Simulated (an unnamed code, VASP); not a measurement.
**Two plane-wave programs on Hf2B3**

```
Hf B
1.0
     3.86846    0.00000    0.00000
    -1.93423    3.35019    0.00000
     0.00000    0.00000    3.92317
Hf B
2 3
Direct
  0.33333 0.66667 0.50000
  0.66667 0.33333 0.50000
  0.00000 0.00000 0.79795
  0.00000 0.00000 0.20205
  0.00000 0.00000 0.50000
```

Alike in both runs: task relaxation of cell and atoms; functional PBE; k mesh 6 × 6 × 4; occupations gaussian, width 0.1 eV; no spin polarisation.

```csv
,VASP,unnamed code
version,VASP 6.6.1,unnamed code
potentials or method,"VASP PAW PBE potentials, release 64 (Hf_pv, B)","scalar-relativistic, plane waves, PAW"
plane-wave cutoff (eV),600,420
valence electrons in the cell,29,61
```

```tsv
	VASP	unnamed code	unnamed code less VASP
gap on the k mesh at the Fermi level, each at its own relaxed structure (eV)	none	none	-
relaxed volume (Å³/atom)	16.56	16.64	+0.078
relaxed cell length with the largest relative difference (Å)	4.514	4.524	+0.0097
energy change over the relaxation (meV/atom)	-2453	-2473	-19.8
```

A gap of «none» marks a metal or a gap that the smearing closes. The two sets of potentials don't hold the same shells in valence.

Caveats: the k mesh is coarse (spacing up to 0.40 Å⁻¹), so the values aren't converged; the volume moved by over 15 % (VASP); the bands computed are all filled at some k points, so no gap is given. The runs have no spin-orbit coupling, so splittings on Hf are missing.

Run times:

|  | VASP | unnamed code |
| --- | --- | --- |
| wall time | not given | 74 s |
| run on | 1 core | 1 thread |
| processor | Intel Xeon Platinum 8488C (Sapphire Rapids) | Intel Xeon at 2.5 GHz (Skylake/Cascade Lake) |
| launch command | `mpirun -np 1 vasp_std > vasp.out` | `dft run input.yaml --threads 1 --pin off --max-ram 2560MiB --backend cpu --events-out ev --progress --plain --runs-dir out` |

Each run was timed once on a host shared with other jobs, which can slow it. The unnamed code's time covers its whole relaxation, of 10 steps. The unnamed code was a development build. These times show the scale of the cost.
